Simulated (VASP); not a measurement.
GePd:

```
Ge Pd
1.0
     3.17167    0.00000    0.00000
     0.00000    3.17167    0.00000
     0.00000    0.00000    3.17167
Ge Pd
1 1
Cartesian
  0.0000 0.0000 0.0000
  1.5858 1.5858 1.5858
```

The cell was built by a generator and needn't be a form met in nature.

- Program: VASP 6.6.1
- Task: single point
- Functional: PBE
- Potentials or basis: VASP PAW PBE potentials, release 64 (Ge_d, Pd)
- Cutoff: 520 eV
- k mesh: 8 × 8 × 8
- Occupations: fermi-dirac, width 0.05 eV
- Spin: no spin polarisation

On this cell: pressure 0.4 GPa; largest force zero by symmetry; band gap on the k mesh none (metal or under the smearing width).

The same run follows on a disturbed copy (atoms moved at random, drawn with an rms of 0.05 Å):

```xyz
2
Lattice="3.1717 0.0000 0.0000 0.0000 3.1717 0.0000 0.0000 0.0000 3.1717" Properties=species:S:1:pos:R:3 pbc="T T T"
Ge   -0.0336    0.0878    0.0077
Pd    1.5823    1.6210    1.5815
```

**Question.** What changes?

**Answer.** The energy (extrapolated to zero smearing) moves by +1.8 meV/atom; pressure 0.5 GPa; largest force 0.117 eV/Å; band gap on the k mesh none (metal or under the smearing width).

Forces on the atoms (eV/Å):
```
Ge   0.057 -0.099 -0.023
Pd  -0.057  0.099  0.023
```

Stress tensor (GPa, compression positive):
```
 0.53 -0.11 -0.03
-0.11  0.50  0.04
-0.03  0.04  0.54
```

Timing: of two timed runs behind this (PBE single point; inputs of 2 atoms), the shorter took 28 s of wall time and the longer 1.8 min, on one MPI rank of Intel Xeon Platinum 8175M (Skylake/Cascade Lake). Launch command: `mpirun -np 1 vasp_std > vasp.out`. The hosts were shared, so the times are rough.
